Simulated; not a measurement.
## Pressure against volume in Ti2GaS3

The cell was found from a proposed guess, not taken from experiment.

Theory: DFT PBE, scalar-relativistic, plane waves, PAW. Settings of the last relaxation (6-atom cell): 420 eV, 12×12×4 k points, Gaussian smearing of 0.10 eV, no spin polarisation.

```
Ti Ga S
1.0
     3.32538    0.00000    0.00000
    -1.66269    2.87987    0.00000
     0.00000    0.00000   10.82317
Ti Ga S
2 1 3
Direct
  0.00000 0.00000 0.34857
  0.00000 0.00000 0.65143
  0.00000 0.00000 0.00000
  0.33333 0.66667 0.21128
  0.33333 0.66667 0.50000
  0.33333 0.66667 0.78872
```

The cell was set to several volumes, with shape and atoms relaxed at each where symmetry leaves them free. Pressure is positive in compression, and energies count from the lowest row. No row has a gap on its mesh.

```
row  V (Å³/atom)  P (GPa)  ΔE (meV/atom)
  1       15.202    11.68           67.9
  2       15.720        ?              ?
  3       16.238     4.97           15.1
  4       16.757     2.28            3.5
  5       17.275     0.00            0.0
  6       17.793    -1.92            3.3
  7       18.311    -3.48           12.1
  8       19.002    -4.98           30.7
```

**Question.** Find B = −V·ΔP/ΔV from rows 4 and 6 and from rows 1 and 3, and from the two its slope B′ and its value B0 at zero pressure.

**Answer.** Rows 4 and 6 give −(16.757 + 17.793)/2 × (-1.92 − (2.28))/(17.793 − 16.757) = 70.0 GPa at a mean pressure of 0.18 GPa. Rows 1 and 3 give −(15.202 + 16.238)/2 × (4.97 − (11.68))/(16.238 − 15.202) = 101.8 GPa at a mean pressure of 8.32 GPa. So B′ = (101.8 − 70.0)/(8.32 − (0.18)) = 3.91 and B0 = 70.0 − 3.91 × (0.18) = 69.3 GPa. A third-order Birch–Murnaghan fit to all the energies gives B0 = 68.4 GPa and B′ = 4.7.

**Question.** Estimate the pressure and energy of row 2.

**Answer.** From row 5, V0 = 17.275 × (1 + (0.00)/69.3) = 17.275 Å³/atom. Murnaghan's form P = (B0/B′)·[(V0/V)^B′ − 1] gives (69.3/3.91) × [(17.275/15.720)^3.91 − 1] = 7.91 GPa; the computed pressure is 8.09 GPa, so the estimate is off by -0.18 GPa. The work of compression from row 3, with the mean of the two pressures, gives ΔE = 15.1 + (7.91 + 4.97)/2 × (16.238 − 15.720)/160.2 × 1000 = 35.9 meV/atom (1 eV/Å³ = 160.2 GPa); the computed value is 36.1 meV/atom.

An odd number of electrons in the primitive cell allows no gap without spin; a larger cell or a magnetic state could open one. All volumes keep the k mesh of the relaxed cell. A later test with randomly moved atoms came back to the same energy, though modes that don't fit the test's cell weren't probed.

Wall-clock times with 6 atoms in the input, where recorded: PBE cell relaxation (2 runs), 71 to 86 s each; PBE fixed-volume relaxation (7 runs), 68 s to 1.7 min each. They ran on one thread of Intel Xeon at 2.7 GHz. Launch command: `dft run input.yaml --threads 1 --pin off --max-ram 2560MiB --backend cpu --events-out ev --progress --plain --runs-dir out`. The times give a sense of scale, and aren't a controlled comparison. The hosts were shared with other jobs. The program was a development build.
